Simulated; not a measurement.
An input:

```yaml
crystal:
  lattice:
    - [-1.6318100944, 1.6318100944, 1.6318100944]
    - [1.6318100944, -1.6318100944, 1.6318100944]
    - [1.6318100944, 1.6318100944, -1.6318100944]
  atoms:
    - { symbol: Ga, position: [0.0, 0.0, 0.0] }
hamiltonian:
  xc: lda
  pseudopotentials:
    kind: paw_fr
    paw:
      Ga: "pseudopotentials/Ga.paw"
basis:
  ecutwfc: 420
  fft_grid_basis: typed
kpoints:
  mp_grid: { grid: [13, 13, 13], shift: [0, 0, 0] }
magnetization:
  noncollinear: true
  spin_orbit: true
scf:
  occupations: { method: fermi_dirac, width: 0.1 }
```

and its output:

```
Warning: the record states the generating functional pbe (its physics header spells it `PBE`), which answers neither for hamiltonian.xc's functional nor for the lda family's — results may be inconsistent (PPs are generated against a specific XC)
Engine: dft, aarch64-unknown-linux-gnu
Pseudopotentials: kind: paw_fr
Pseudopotential: Ga, paw_fr, valence charge 13, recommended cutoff 420 eV (normal) 
Functional definition: SPW92
  exchange = slater_x
  correlation = pw_c
non-collinear run that drives no moment, with spin-orbit: no starting moment large enough to seed its density (crystal.atoms[].spin), no starting occupations that ask for one, no magnetisation constraint and no magnetic field, so the semilocal B_xc is pinned to zero
Crystal: 1 atoms, lattice volume = 17.381 Å³
Basis set: ecut = 420 eV, 321 PW (Γ)
Bands: 22, of which v1, the nominal top of the filled ones, is band 13 counted from 1 (12 counted from 0)
Symmetry: 48 space group operations + 48 with time reversal
Magnetic group: BNS 229.141 (UNI 1643), of the structure as read, at distance tolerance 2.6e-5 Å
k-points: 84 of 2197
Projection manifold: j_resolved (fully-relativistic pseudo-atomic orbitals)
Non-local potential: Ga, projectors of the file, l = 0: 2, l = 1: 4, l = 2: 6, l = 3: 2
PAW form: soft (Blöchl's): semilocal exchange-correlation on the pseudo side does not see the compensation charge
PAW frozen core: Ga, regenerated for the run's functional, and the local potential with it (the file was generated under x = pbe(κ = 0.804, μ = 0.2195149727645171), c = pbe(β = 0.06672455060314922))
PAW one-centre angular grid: Ga, 590 points (default); XC on 64 Gauss nodes
Initial density: superposition of atomic densities (chi_scale 0.1, normalization cell)
Initial wavefunctions: pseudopotential atomic-orbital guess
Functional: x = slater, c = lda
SCF iter   1: F=—  HF=-3707.026430 eV  |F-HF|=—  |Δ(HF+E_count)|=         —  Δρ=1.90e-2  dr2=6.55e-2  dr2_m=0.00e0 (ungated)  ethr=3.10e-3  |M|=0.00e0 ∫|m|=0.00e0 μB  |m|>n=0.0e0 m-floor=0.0e0 τ_xc=0.0e0  β_m=0.30  ⟨swp⟩=8.0  Hψ=6551  notcnv=0  defer=20
SCF iter   2: F=—  HF=-3707.000108 eV  |F-HF|=—  |Δ(HF+E_count)|=   2.63e-2  Δρ=1.14e-2  dr2=2.09e-2  dr2_m=0.00e0 (ungated)  ethr=5.04e-4  |M|=0.00e0 ∫|m|=0.00e0 μB  |m|>n=0.0e0 m-floor=0.0e0 τ_xc=0.0e0  β_m=0.46  ⟨swp⟩=2.8  Hψ=1780  notcnv=0  defer=256
SCF iter   3: F=—  HF=-3706.992286 eV  |F-HF|=—  |Δ(HF+E_count)|=   7.82e-3  Δρ=4.25e-3  dr2=8.69e-4  dr2_m=0.00e0 (ungated)  ethr=1.61e-4  |M|=0.00e0 ∫|m|=0.00e0 μB  |m|>n=0.0e0 m-floor=0.0e0 τ_xc=0.0e0  β_m=0.61  ⟨swp⟩=2.3  Hψ=1568  notcnv=0  defer=256
SCF iter   4: F=—  HF=-3706.992439 eV  |F-HF|=—  |Δ(HF+E_count)|=   1.53e-4  Δρ=6.99e-4  dr2=8.18e-5  dr2_m=0.00e0 (ungated)  ethr=6.69e-6  |M|=0.00e0 ∫|m|=0.00e0 μB  |m|>n=0.0e0 m-floor=0.0e0 τ_xc=0.0e0  β_m=0.72  ⟨swp⟩=2.0  Hψ=1419  notcnv=0  defer=256
SCF iter   5: F=—  HF=-3706.992387 eV  |F-HF|=—  |Δ(HF+E_count)|=   5.12e-5  Δρ=8.57e-4  dr2=5.68e-5  dr2_m=0.00e0 (ungated)  ethr=6.29e-7  |M|=0.00e0 ∫|m|=0.00e0 μB  |m|>n=0.0e0 m-floor=0.0e0 τ_xc=0.0e0  β_m=0.68  ⟨swp⟩=2.0  Hψ=1347  notcnv=0  defer=256
SCF iter   6: F=—  HF=-3706.992368 eV  |F-HF|=—  |Δ(HF+E_count)|=   1.99e-5  Δρ=2.36e-4  dr2=4.26e-6  dr2_m=0.00e0 (ungated)  ethr=4.37e-7  |M|=0.00e0 ∫|m|=0.00e0 μB  |m|>n=0.0e0 m-floor=0.0e0 τ_xc=0.0e0  β_m=0.77  ⟨swp⟩=2.0  Hψ=1200  notcnv=0  defer=256
SCF iter   7: F=—  HF=-3706.992366 eV  |F-HF|=—  |Δ(HF+E_count)|=   1.74e-6  Δρ=3.74e-5  dr2=1.07e-7  dr2_m=0.00e0 (ungated)  ethr=3.28e-8  |M|=0.00e0 ∫|m|=0.00e0 μB  |m|>n=0.0e0 m-floor=0.0e0 τ_xc=0.0e0  β_m=0.80  ⟨swp⟩=2.0  Hψ=1232  notcnv=0  defer=256
SCF iter   8: F=-3706.992366 eV  HF=-3706.992366 eV  |F-HF|=7.03e-10  |Δ(HF+E_count)|=   3.66e-8  Δρ=2.99e-6  dr2=6.55e-10  dr2_m=0.00e0 (ungated)  ethr=7.69e-10  |M|=0.00e0 ∫|m|=0.00e0 μB  |m|>n=0.0e0 m-floor=0.0e0 τ_xc=0.0e0  ⟨swp⟩=2.9  Hψ=2101  notcnv=0
SCF 1 converged in 8 iterations: F = -3706.992366 eV  dr2 = 6.55e-10
SCF converged after 8 iterations
Magnetization: |M| = 0.0000 μB,  M = (+0.0000, +0.0000, +0.0000) μB
Absolute magnetization: 0.0000 μB (∫|m|)
  site 0: m = (+0.0000, +0.0000, +0.0000) μB, |m| = 0.0000 μB  (R = 1.17 Å)
Free energy (F): -3706.992366 eV
Harris-Foulkes:  -3706.992366 eV  (|F-HF|=7.03e-10)
Internal energy: -3706.980631 eV  (E = F + TS)
E sigma→0 (E₀):  -3706.986498 eV
Entropy (-TS):   -0.011735 eV (-11.735 meV/atom)
Fermi energy:    10.528625 eV
--- Per-component energies (eV) ---
  E_band       = -26.832107
  E_kinetic    = 116.014009
  E_local      = -1725.954849  (includes V_loc(G=0)·N_el)
  E_nonlocal   = 423.859697
  E_hartree    = 813.101488
  E_xc         = -69.796501
  E_vxc        = -59.648109  (∫ρ·V_xc dr)
  E_paw        = -1909.128930  (= ΣΔE_a)
  E_vpaw       = -407.304297  (= ΣTr[D̂ρ^β])
  E_aug_tail   = -0.000128  (compensation charges beyond the density's cutoff)
  E_ewald      = -1356.809305
  E_core_change = 1.733889  (= ΣΔE_core)
  E_smearing   = -0.011735  (= −TS)
  E_closure    = 0.000000  (closes the sum)
  Σ components = -3706.992366   (vs F -3706.992366, Δ=0.00e0)
```

The run behind this took 2.1 s of wall time on 2 threads of Arm Neoverse V1. The host was shared, and the program was a development build.
